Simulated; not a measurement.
**B started on a Ga site next to Ga started in the widest void in zincblende GaAs, 65 atoms, charge +2**

Computed with DFT, PBEsol, PAW, plane waves.

Command:

```sh
dft run in.yaml --threads 8 --pin off --max-ram 118750MiB --runs-dir r --events-out ev --progress --plain --backend cuda --devices 0,
```

The input less its lattice and atoms (starting moments on atoms near the defect: 1 μB in all):

```yaml
crystal:
  symmetry: { detect: false }
kpoints:
  mp_grid: { grid: [1, 1, 1], shift: [0.25, 0.25, 0.25] }
hamiltonian:
  xc: pbesol
total_charge: 2
magnetization:
  spin_polarized: true
scf:
  occupations: { method: fermi_dirac, width: 0.01 }
relax:
  f_tol: 0.03
  max_steps: 80
  escape_saddle: false
  adjacent_minimum: "off"
output:
  forces: true
  eigenvalues: true
  populations: true
  charged_corrections: { epsilon: 12.9 }
```

Start:

```xyz
65
Lattice="11.3200 0.0000 0.0000 0.0000 11.3200 0.0000 0.0000 0.0000 11.3200" Properties=species:S:1:pos:R:3 pbc="T T T"
Ga    0.0169    0.0070    0.0273
Ga   11.3157   11.3157    5.6576
Ga    0.0044    5.6726   11.3161
Ga    0.0169    5.6744    5.6484
Ga    5.6659   11.3196    0.0001
Ga    5.6520    0.0111    5.6853
Ga    5.6458    5.6722    0.0368
Ga    2.8111    2.8297    0.0301
Ga    2.8257    2.8492    5.6992
Ga    2.8209    8.4891   11.3164
Ga    2.8237    8.5198    5.6167
Ga    8.5554    2.8365    0.0102
Ga    8.4972    2.8420    5.6174
Ga    8.4994    8.4831   11.3077
Ga    8.4939    8.4763    5.6296
Ga    2.8258   11.2996    2.8454
Ga    2.7940   11.3184    8.4932
Ga    2.8115    5.6590    2.8260
Ga    2.8036    5.6653    8.4806
Ga    8.4518    0.0273    2.8387
Ga    8.5009   11.3006    8.5185
Ga    8.4996    5.6861    2.8222
Ga    8.4911    5.6375    8.5017
Ga    0.0165    2.8124    2.8851
Ga    0.0005    2.8413    8.4751
Ga    0.0247    8.4805    2.8275
Ga   11.3066    8.4656    8.4712
Ga    5.6716    2.8171    2.8178
Ga    5.6624    2.7972    8.4892
Ga    5.6724    8.5021    2.8158
Ga    5.6691    8.4877    8.4763
Ga    5.6637    5.6432    8.4823
B     5.6906    5.6243    5.6718
As    1.4120    1.4204    1.3981
As    1.4521    1.4378    7.0701
As    1.3826    7.0408    1.4268
As    1.4158    7.0632    7.0722
As    7.0909    1.4052    1.4489
As    7.0789    1.3747    7.0920
As    7.0464    7.0846    1.4471
As    7.1003    7.0861    7.0473
As    4.2713    4.2289    1.3960
As    4.2553    4.2610    7.0903
As    4.2244    9.9079    1.4451
As    4.2490    9.9114    7.0777
As    9.9435    4.2124    1.4526
As    9.8739    4.2270    7.0924
As    9.8981    9.9030    1.4298
As    9.9247    9.8900    7.0526
As    4.2593    1.4235    4.2577
As    4.2298    1.3990    9.9511
As    4.2373    7.0926    4.2370
As    4.1989    7.0519    9.9181
As    9.8952    1.4491    4.2308
As    9.9041    1.4005    9.9097
As    9.8960    7.0848    4.2409
As    9.8929    7.0975    9.8796
As    1.3999    4.2175    4.2463
As    1.4064    4.2833    9.9080
As    1.4172    9.9279    4.2152
As    1.3937    9.9095    9.9130
As    7.0764    4.2882    4.2745
As    7.0844    4.2507    9.9120
As    7.0682    9.8655    4.2488
As    7.0650    9.9012    9.9056
```

Steps:

```tsv
step	energy less the first (eV)	largest force component (eV/Å)
start	0.000	1.593
1	-1.516	0.780
2	-1.876	0.315
3	-1.907	0.128
4	-1.914	0.038
5	-1.915	0.013
```

A structure on the way, about -1.88 eV from the start:

```xyz
65
Lattice="11.3200 0.0000 0.0000 0.0000 11.3200 0.0000 0.0000 0.0000 11.3200" Properties=species:S:1:pos:R:3 pbc="T T T"
Ga    0.0031    0.0030    0.0268
Ga   11.3118   11.3169    5.6593
Ga    0.0025    5.6654    0.0092
Ga   11.3168    5.6624    5.6637
Ga    5.6604    0.0040    0.0117
Ga    5.6564   11.3178    5.6675
Ga    5.6592    5.6652    0.1100
Ga    2.8229    2.8289    0.0119
Ga    2.7957    2.7970    5.5934
Ga    2.7512    8.5690    0.0848
Ga    2.8711    8.4513    5.6502
Ga    8.5859    2.7495    0.0955
Ga    8.4439    2.8762    5.6514
Ga    8.5048    8.5065    0.0020
Ga    8.5141    8.5103    5.5840
Ga    2.8225   11.3101    2.8350
Ga    2.8215   11.3188    8.5028
Ga    2.8835    5.6587    2.8877
Ga    2.7612    5.6645    8.4362
Ga    8.4918    0.0047    2.8353
Ga    8.4979   11.3128    8.5016
Ga    8.4431    5.6761    2.8889
Ga    8.5429    5.6477    8.4301
Ga   11.3164    2.8142    2.8423
Ga    0.0035    2.8273    8.4954
Ga    0.0084    8.4985    2.8301
Ga   11.3141    8.4918    8.4931
Ga    5.6653    2.8825    2.8889
Ga    5.6644    2.7493    8.4333
Ga    5.6748    8.4411    2.8873
Ga    5.6640    8.5418    8.4180
Ga    5.6693    5.6586    8.5179
B     5.6371    5.6431    5.5712
As    1.4178    1.4160    1.4235
As    1.4290    1.4246    7.0863
As    1.4293    7.0520    1.4559
As    1.3918    7.1008    7.0545
As    7.0607    1.4308    1.4614
As    7.1060    1.3827    7.0528
As    7.1000    7.1016    1.4286
As    6.9394    6.9299    6.8044
As    4.2314    4.2255    1.4336
As    4.3476    4.3482    6.8488
As    4.2764    9.8891    1.4603
As    4.2145    9.9234    7.0574
As    9.8985    4.2767    1.4634
As    9.9219    4.2136    7.0559
As    9.9095    9.9115    1.4266
As    9.8919    9.8874    7.0810
As    4.2638    1.4039    4.2386
As    4.2339    1.4187    9.9121
As    4.3795    6.9502    4.3853
As    4.1873    7.1173    9.9377
As    9.8806    1.4377    4.2569
As    9.9230    1.3988    9.9060
As    9.9236    7.0726    4.2382
As    9.8909    7.0809    9.8982
As    1.3974    4.2593    4.2364
As    1.4181    4.2426    9.9060
As    1.4325    9.8896    4.2532
As    1.3945    9.9193    9.9087
As    6.9486    4.3902    4.3917
As    7.1204    4.1899    9.9388
As    7.0678    9.9165    4.2432
As    7.0764    9.8944    9.9025
```

End:

```
Ga B As
1.0
    11.32000    0.00000    0.00000
     0.00000   11.32000    0.00000
     0.00000    0.00000   11.32000
Ga B As
32 1 32
Direct
  0.00021 0.00018 0.00111
  0.99980 0.99975 0.49878
  0.00016 0.50024 0.00060
  0.00001 0.49945 0.49924
  0.50029 0.00011 0.00062
  0.49950 0.99997 0.49927
  0.50055 0.50055 0.01079
  0.24945 0.24942 0.99916
  0.24551 0.24548 0.49465
  0.24129 0.75805 0.01057
  0.25490 0.74476 0.49867
  0.75813 0.24121 0.01057
  0.74479 0.25485 0.49869
  0.75168 0.75164 0.99925
  0.75254 0.75246 0.49478
  0.24926 0.99941 0.24995
  0.24990 0.00015 0.75067
  0.25482 0.49982 0.25477
  0.24401 0.50223 0.74440
  0.75103 0.99990 0.25101
  0.75099 0.99972 0.75047
  0.74528 0.50157 0.25554
  0.75548 0.49799 0.74467
  0.99947 0.24917 0.24994
  0.00020 0.24983 0.75065
  0.99998 0.75097 0.25098
  0.99984 0.75091 0.75046
  0.49991 0.25476 0.25478
  0.50232 0.24392 0.74440
  0.50163 0.74521 0.25555
  0.49808 0.75541 0.74461
  0.49993 0.49982 0.75881
  0.49769 0.49765 0.49177
  0.12520 0.12513 0.12500
  0.12484 0.12477 0.62658
  0.12553 0.62335 0.13010
  0.12221 0.62777 0.62220
  0.62344 0.12547 0.13013
  0.62788 0.12211 0.62221
  0.62814 0.62810 0.12602
  0.61160 0.61150 0.60357
  0.37292 0.37284 0.12607
  0.38495 0.38487 0.60329
  0.37802 0.87377 0.12945
  0.37208 0.87704 0.62225
  0.87384 0.37795 0.12944
  0.87710 0.37202 0.62226
  0.87550 0.87544 0.12560
  0.87451 0.87442 0.62577
  0.37588 0.12427 0.37397
  0.37475 0.12566 0.87399
  0.38923 0.61144 0.38717
  0.36913 0.63038 0.87957
  0.87276 0.12753 0.37562
  0.87622 0.12402 0.87531
  0.87598 0.62479 0.37498
  0.87430 0.62562 0.87383
  0.12428 0.37580 0.37394
  0.12570 0.37471 0.87395
  0.12756 0.87272 0.37561
  0.12408 0.87619 0.87534
  0.61153 0.38921 0.38719
  0.63046 0.36911 0.87958
  0.62483 0.87592 0.37500
  0.62564 0.87423 0.87384
```

The calculation finished and met its thresholds.

Time: 17 s of wall time on one NVIDIA GB300 with 8 processor threads, on a host shared with other runs; peak host memory 2.4 GiB.

Q: How much energy did the relaxation gain, and which atom moved most?

A: 1.91 eV in 5 steps, from a start with small random displacements (neighbours that lie too close to an added atom are first pushed off); atom 41 (As) moved 0.32 Å, the median atom 0.06 Å (drift of the whole cell removed).

The moment started at 1 μB and ended at 1.0 μB; no other spin state is shown. The one k point has no symmetry partners, which can distort the end along one axis.
